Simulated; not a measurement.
# Mn₃ZnN: reading a single point

```
Mn Zn N
1.0
     3.95787    0.02700   -0.11081
     0.02700    3.78478    0.08019
    -0.11081    0.08019    3.88371
Mn Zn N
3 1 1
Direct
  0.05238 0.50221 0.53318
  0.55140 0.02206 0.51702
  0.50695 0.49559 0.97895
  0.01856 0.99162 0.00142
  0.50876 0.51575 0.50563
```

Level: LDA, non-collinear spin; 420 eV; 5×5×5 (shifted by 0, 0.5, 0.5 steps) mesh; fermi-dirac occupations (width 0.1 eV); the program, fixed geometry.

Magnetic state (reached from a saved solution, and it need not be the lowest): Mn1 along (-0.98, 0.13, 0.13), Mn2 along (0.34, -0.84, -0.42), Mn3 along (0.78, 0.59, 0.22).

Forces: The largest is on Mn1: 1.84 eV/Å, components (-1.75, 0.14, -0.55). It makes 157° with the line to a nearest neighbour, N5 at 1.82 Å, pointing away from it.
Formation energy: -0.11 eV an atom against the elements' usual phases (free molecules for gases, crystals otherwise, with no correction for O₂ or N₂), so it is bound against them; other compounds may still compete. Relaxing would lower it.
Moments: Mn1 2.27, Mn2 2.02, Mn3 2.06 μB of spin moment in Bader basins; net size 0.20 μB a cell.
Electronic structure: It is a metal, with about 4 states/eV a cell as the mean within 0.25 eV of the Fermi level, mostly Mn d (88 %).
Stress: The pressure is -17.0 GPa (compression positive), so with the atoms held at these fractions the cell would first shrink; the forces are large, so a full relaxation may end otherwise. The principal stresses -21.6, -17.8, -11.6 GPa differ, so its shape would change too.
Charges: Bader charges in e: Mn +0.53, Zn -0.14, N -1.45. In the mean Mn gives up most and N takes most.

Origin: a strained cell with displaced atoms, so it need not be a known compound. Caveats: semilocal functionals often miss the gap of such magnets; the k mesh is coarse if the cell is a metal; atoms or cell far from equilibrium.

Timing: the run behind this (5 atoms in its input) took 3.2 min (wall time) on 2 threads (processor not recorded). The program was a development build.
